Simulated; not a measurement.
```yaml
crystal:
  lattice:
    - [0.00000, 2.66447, 2.66447]
    - [2.66447, 0.00000, 2.66447]
    - [2.66447, 2.66447, 0.00000]
  atoms:
    - { symbol: Li, position: [0.00000, 0.00000, 0.00000] }
    - { symbol: Br, position: [0.50000, 0.50000, 0.50000] }
```

PBE, hard PAW set made for 700 eV, wave cutoff 700 eV, 4×4×4 mesh, fixed fractional positions. The pressure is 3.4 GPa and the gap on the mesh 5.38 eV.

**Question.** The cell is scaled evenly to 1.128 times its volume. What pressure and gap follow, and what mean bulk modulus do the two pressures imply?

**Answer.** -0.3 GPa, gap 4.83 eV; B = −ΔP/Δln V ≈ 32 GPa over this range.

The cell is a model at fixed atoms and needn't be the relaxed known crystal. Spin-orbit coupling is left out. The mesh is coarse, so these values aren't converged.
